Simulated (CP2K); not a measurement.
# VAs (Pm-3m) in CP2K: a series of runs

One crystal, VAs, is run at these levels: LDA; tasks: single point.

Everything below comes from runs of CP2K 2026.2. Logs are shortened: lines on timing, memory, paths and dates and some standing lists are left out, and cuts for length are marked.

## Step 1: Starting point

The structure is cubic, space group Pm-3m (No. 221). The conventional cell has a = 3.068 Å, b = 3.068 Å, c = 3.068 Å, α = 90.00°, β = 90.00°, γ = 90.00°. V (site symmetry m-3m) has 8 As at 2.66 Å as nearest neighbours. As (site symmetry m-3m) has 8 V at 2.66 Å as nearest neighbours.

The cell was built by a generator and needn't be a form met in nature.

## Step 2: Single point, LDA

Input file vas_scf.inp:

```
&GLOBAL
  PROJECT vas_scf
  RUN_TYPE ENERGY_FORCE
  PRINT_LEVEL LOW
&END GLOBAL
&FORCE_EVAL
  METHOD QS
  STRESS_TENSOR ANALYTICAL
  &DFT
    BASIS_SET_FILE_NAME BASIS_MOLOPT_UZH
    POTENTIAL_FILE_NAME GTH_POTENTIALS
    &MGRID
      CUTOFF 450
      REL_CUTOFF 60
      NGRIDS 5
    &END MGRID
    &QS
      METHOD GPW
      EPS_DEFAULT 1.0E-9
    &END QS
    &KPOINTS
      SCHEME MONKHORST-PACK 4 7 7
      GAMMA_CENTERED T
      SYMMETRY T
      SYMMETRY_BACKEND SPGLIB
    &END KPOINTS
    &SCF
      SCF_GUESS ATOMIC
      EPS_SCF 1.0E-6
      MAX_SCF 100
      ADDED_MOS 20
      CHOLESKY OFF
      EPS_EIGVAL 1.0E-7
      &DIAGONALIZATION ON
        ALGORITHM STANDARD
      &END DIAGONALIZATION
      &MIXING ON
        METHOD BROYDEN_MIXING
        ALPHA 0.4
        BETA 1.5
        NBUFFER 8
      &END MIXING
      &SMEAR ON
        METHOD FERMI_DIRAC
        ELECTRONIC_TEMPERATURE [K] 580.226
      &END SMEAR
    &END SCF
    &XC
      &XC_FUNCTIONAL
        &LDA_X
        &END LDA_X
        &LDA_C_PW
        &END LDA_C_PW
      &END XC_FUNCTIONAL
    &END XC
    &PRINT
      &KPOINTS ON
      &END KPOINTS
      &MULLIKEN ON
      &END MULLIKEN
      &MO ON
        ENERGIES T
        OCCUPATION_NUMBERS T
        &EACH
          QS_SCF 0
        &END EACH
        ADD_LAST NUMERIC
      &END MO
    &END PRINT
  &END DFT
  &SUBSYS
    &CELL
      A 6.1362200000 0.0000000000 0.0000000000
      B 0.0000000000 3.0681100000 0.0000000000
      C 0.0000000000 0.0000000000 3.0681100000
      PERIODIC XYZ
    &END CELL
    &COORD
      SCALED
      V   0.0000000000 0.0000000000 0.0000000000
      V   0.5000000000 0.0000000000 0.0000000000
      As  0.2500000000 0.5000000000 0.5000000000
      As  0.7500000000 0.5000000000 0.5000000000
    &END COORD
    &KIND V
      BASIS_SET DZVP-MOLOPT-PBE-GTH-q13
      POTENTIAL GTH-PADE-q13
    &END KIND
    &KIND As
      BASIS_SET DZVP-MOLOPT-PBE-GTH-q5
      POTENTIAL GTH-PADE-q5
    &END KIND
    &PRINT
      &ATOMIC_COORDINATES ON
      &END ATOMIC_COORDINATES
      &CELL ON
      &END CELL
    &END PRINT
  &END SUBSYS
  &PRINT
    &FORCES ON
    &END FORCES
    &STRESS_TENSOR ON
    &END STRESS_TENSOR
  &END PRINT
&END FORCE_EVAL
```

Potentials or basis: GTH_POTENTIALS V GTH-PADE-q13, As GTH-PADE-q5; DZVP-MOLOPT-PBE-GTH basis.

Run with:

```sh
OMP_NUM_THREADS=1 cp2k.psmp -i vas_scf.inp -o vas_scf.out
```

vas_scf.out:

```text

 CP2K| version string:                                       CP2K version 2026.2
 CP2K| Input file name                                               vas_scf.inp

 GLOBAL| Force Environment number                                              1
 GLOBAL| Basis set file name                                    BASIS_MOLOPT_UZH
 GLOBAL| Potential file name                                      GTH_POTENTIALS
 GLOBAL| MM Potential file name                                     MM_POTENTIAL
 GLOBAL| Coordinate file name                                      __STD_INPUT__
 GLOBAL| Method name                                                        CP2K
 GLOBAL| Project name                                                    vas_scf
 GLOBAL| Run type                                                   ENERGY_FORCE
 GLOBAL| FFT library                                                       FFTW3
[... 8 lines left out ...]
 GLOBAL| CPU model name                                                  UNKNOWN

 CELL| Volume [angstrom^3]:                                            57.762073
 CELL| Vector a [angstrom]:       6.136     0.000     0.000   |a| =     6.136220
 CELL| Vector b [angstrom]:       0.000     3.068     0.000   |b| =     3.068110
 CELL| Vector c [angstrom]:       0.000     0.000     3.068   |c| =     3.068110
 CELL| Angle (b,c), alpha [degree]:                                    90.000000
 CELL| Angle (a,c), beta  [degree]:                                    90.000000
 CELL| Angle (a,b), gamma [degree]:                                    90.000000
 CELL| Numerically orthorhombic:                                             YES
 CELL| Periodicity                                                           XYZ

 CELL_REF| Volume [angstrom^3]:                                        57.762073
 CELL_REF| Vector a [angstrom     6.136     0.000     0.000   |a| =     6.136220
 CELL_REF| Vector b [angstrom     0.000     3.068     0.000   |b| =     3.068110
 CELL_REF| Vector c [angstrom     0.000     0.000     3.068   |c| =     3.068110
 CELL_REF| Angle (b,c), alpha [degree]:                                90.000000
 CELL_REF| Angle (a,c), beta  [degree]:                                90.000000
 CELL_REF| Angle (a,b), gamma [degree]:                                90.000000
 CELL_REF| Numerically orthorhombic:                                         YES
 CELL_REF| Periodicity                                                       XYZ

[... 8 lines left out ...]
 TOTAL NUMBERS AND MAXIMUM NUMBERS

  Total number of            - Atomic kinds:                                   2
                             - Atoms:                                          4
                             - Shell sets:                                     4
                             - Shells:                                        26
                             - Primitive Cartesian functions:                 20
                             - Cartesian basis functions:                     90
                             - Spherical basis functions:                     78

  Maximum angular momentum of- Orbital basis functions:                        3
                             - Local part of the GTH pseudopotential:          2
                             - Non-local part of the GTH pseudopotential:      4

 MODULE QUICKSTEP: ATOMIC COORDINATES IN ANGSTROM

   Atom Kind Element         X             Y             Z       Z(eff)     Mass
      1    1 V    23      0.000000      0.000000      0.000000  13.0000  50.9415
      2    1 V    23      3.068110      0.000000      0.000000  13.0000  50.9415
      3    2 As   33      1.534055      1.534055      1.534055   5.0000  74.9216
      4    2 As   33      4.602165      1.534055      1.534055   5.0000  74.9216

 SCF PARAMETERS         Density guess:                                    ATOMIC
                        --------------------------------------------------------
                        max_scf:                                             100
[... 7 lines left out ...]
                        --------------------------------------------------------
                        level_shift [a.u.]:                             0.000000
                        added MOs                                        20    0
                        --------------------------------------------------------
                        Mixing method:                            BROYDEN_MIXING
                                                charge density mixing in g-space
                        --------------------------------------------------------
                        Smear method:                                FERMI_DIRAC
                        Electronic temperature [K]:                        580.2
                        Electronic temperature [a.u.]:                  1.84E-03
                        Accuracy threshold:                             1.00E-10
                        --------------------------------------------------------
                        No outer SCF

 *******************************************************************************
                                    Kpoints
 *******************************************************************************
 BRILLOUIN| K-point scheme                                        Monkhorst-Pack
 BRILLOUIN| K-Point grid                                             4    7    7
 BRILLOUIN| Gamma-centered k-point mesh                                     ON
 BRILLOUIN| K-point symmetry accuracy                               0.100000E-05
 BRILLOUIN| K-Point point group symmetrization                                ON
 BRILLOUIN| Symmetry backend                                             SPGLIB
 BRILLOUIN| Symmetry reduction method                                    SPGLIB
 BRILLOUIN| Wavefunction type                                            COMPLEX
 BRILLOUIN| List of Kpoints [2 Pi/Bohr]                                       30
 BRILLOUIN| Number           Weight            X              Y              Z
 BRILLOUIN|     1           0.04082       -0.25000       -0.42857       -0.42857
 BRILLOUIN|     2           0.08163       -0.25000       -0.42857       -0.28571
 BRILLOUIN|     3           0.08163       -0.25000       -0.42857       -0.14286
 BRILLOUIN|     4           0.04082       -0.25000       -0.42857        0.00000
 BRILLOUIN|     5           0.04082       -0.25000       -0.28571       -0.28571
 BRILLOUIN|     6           0.08163       -0.25000       -0.28571       -0.14286
[... 22 lines left out ...]
 BRILLOUIN|    29           0.02041        0.50000       -0.14286        0.00000
 BRILLOUIN|    30           0.00510        0.50000        0.00000        0.00000
 *******************************************************************************

 Extrapolation method: initial_guess

 Number of electrons:                                                         36
 Number of occupied orbitals:                                                 18
 Number of molecular orbitals:                                                38

 Number of orbital functions:                                                 78
 Number of independent orbital functions:                                     78

 SCF WAVEFUNCTION OPTIMIZATION

  Step     Update method      Time    Convergence         Total energy    Change
  ------------------------------------------------------------------------------
     1 NoMix/Diag. 0.40E+00    1.9     0.97890732      -156.8450627407 -1.57E+02
     2 Broy./Diag. 0.40E+00    2.0     0.01316988      -156.7440463582  1.01E-01
     3 Broy./Diag. 0.40E+00    2.0     0.03820497      -156.1052782929  6.39E-01
     4 Broy./Diag. 0.40E+00    2.0     0.03792578      -155.8643926649  2.41E-01
     5 Broy./Diag. 0.40E+00    2.0     0.00595148      -155.7999379264  6.45E-02
     6 Broy./Diag. 0.40E+00    2.0     0.00214281      -155.7847517639  1.52E-02
     7 Broy./Diag. 0.40E+00    2.0     0.00015975      -155.7812081531  3.54E-03
     8 Broy./Diag. 0.40E+00    2.0     0.00007335      -155.7812332843 -2.51E-05
     9 Broy./Diag. 0.40E+00    2.0     0.00003824      -155.7811583309  7.50E-05
    10 Broy./Diag. 0.40E+00    2.0     0.00002069      -155.7811417850  1.65E-05
    11 Broy./Diag. 0.40E+00    2.0     0.00000378      -155.7811281083  1.37E-05
    12 Broy./Diag. 0.40E+00    2.0     0.00000167      -155.7811101236  1.80E-05
    13 Broy./Diag. 0.40E+00    2.0     0.00000048      -155.7811025870  7.54E-06

  *** SCF run converged in    13 steps ***

  Electronic density on regular grids:        -35.9999999969        0.0000000031
  Core density on regular grids:               35.9999999684       -0.0000000316
  Total charge density on r-space grids:       -0.0000000285
  Total charge density g-space grids:          -0.0000000285

  Overlap energy of the core charge distribution:               0.00000000000108
  Self energy of the core charge distribution:               -281.38593819454894
  Core Hamiltonian energy:                                     72.62558036914767
  Hartree energy:                                              73.26370888499838
  Exchange-correlation energy:                                -20.28339326187918
  Electronic entropic energy:                                  -0.00106038386343
  Fermi energy:                                                 0.41264778251729

  Total energy:                                              -155.78110258701759
  Total energy (extrapolated to T->0):                       -155.78057239508587

 MO| EIGENVALUES AND OCCUPATION NUMBERS FOR K POINT 1
 MO|
 MO|  Index      Eigenvalue [a.u.]        Eigenvalue [eV]             Occupation
 MO|      1              -1.979505             -53.865076               2.000000
 MO|      2              -1.979211             -53.857067               2.000000
 MO|      3              -0.966202             -26.291696               2.000000
 MO|      4              -0.966179             -26.291059               2.000000
 MO|      5              -0.965535             -26.273549               2.000000
 MO|      6              -0.965479             -26.272016               2.000000
[... 30 lines left out ...]
 MO|     37               1.131128              30.779566               0.000000
 MO|     38               1.219452              33.182985               0.000000
[... 570 lines left out ...]
 MO|     37               0.989066              26.913867               0.000000
 MO|     38               1.023375              27.847439               0.000000
 MO| Sum:                                                              36.501647
 MO| E(Fermi):            0.412648 a.u.         11.228717 eV

 [... the levels of further k-points ...]

 !-----------------------------------------------------------------------------!
                     Mulliken Population Analysis

 #  Atom  Element  Kind  Atomic population                           Net charge
       1     V        1         13.269050                             -0.269050
       2     V        1         13.269050                             -0.269050
       3     As       2          4.730950                              0.269050
       4     As       2          4.730950                              0.269050
 # Total charge                             36.000000                  0.000000

 !-----------------------------------------------------------------------------!

 ENERGY| Total FORCE_EVAL ( QS ) energy [hartree]           -155.781101688688068

 FORCES| Atomic forces [hartree/bohr]
 FORCES|   Atom     x               y               z               |f|
 FORCES|      1  1.71354141E-08  1.71548069E-08  1.71465114E-08   2.96970145E-08
 FORCES|      2  1.70621869E-08  1.71373079E-08  1.71290361E-08   2.96345984E-08
 FORCES|      3  1.11754438E-10  5.59403365E-11  6.41189054E-11   1.40462129E-10
 FORCES|      4 -1.41943713E-10  5.49867750E-11  6.33721419E-11   1.64886602E-10
 FORCES| Sum     3.41674118E-08  3.44030419E-08  3.44030385E-08
 FORCES| Total atomic force                                       5.94520847E-08

 STRESS| Analytical stress tensor [bar]
 STRESS|                        x                   y                   z
 STRESS|      x       -1.07221583069E+05   8.50388829285E-03   8.44022005338E-03
 STRESS|      y        8.50388829285E-03  -1.01056479053E+05   8.60777364226E-03
 STRESS|      z        8.44022005338E-03   8.60777364226E-03  -1.01056479056E+05
 STRESS| 1/3 Trace                                            -1.03111513726E+05
 STRESS| Determinant                                          -1.09499097719E+15

 STRESS| Eigenvectors and eigenvalues of the analytical stress tensor [bar]
 STRESS|                        1                   2                   3
 STRESS| Eigenvalues  -1.07221583069E+05  -1.01056487662E+05  -1.01056470447E+05
 STRESS|      x           0.999999999998     -0.000000007092      0.000001943404
 STRESS|      y          -0.000001379358     -0.707029675990      0.707183877974
 STRESS|      z          -0.000001369029      0.707183877976      0.707029675989
```

It took 32 s on 1 thread of Arm Neoverse V2, shared host; peak memory 0.31 GiB.

Results:

- Free energy: -4239.0194 eV
- Pressure: -10.3 GPa
- Band gap on the k mesh: none (metal or under the smearing width)
- Mulliken charges: V -0.27; As +0.27 e

Levels at points of the mesh, in eV from the Fermi level:
```
           k point  band 16  band 17  band 18  band 19  band 20  band 21
(0.00, 0.00, 0.00)    -1.17     0.86     0.86     0.86     0.95     0.95
(0.50, 0.00, 0.00)    -0.86    -0.86    -0.86     0.77     0.77     1.04
```

Caveat: Mulliken charges move with the basis; the basis of atomic orbitals isn't converged, which shifts pressures, moduli and gaps; the run breaks the cell's symmetry a little.

(Part 1 of 2 ends here.)
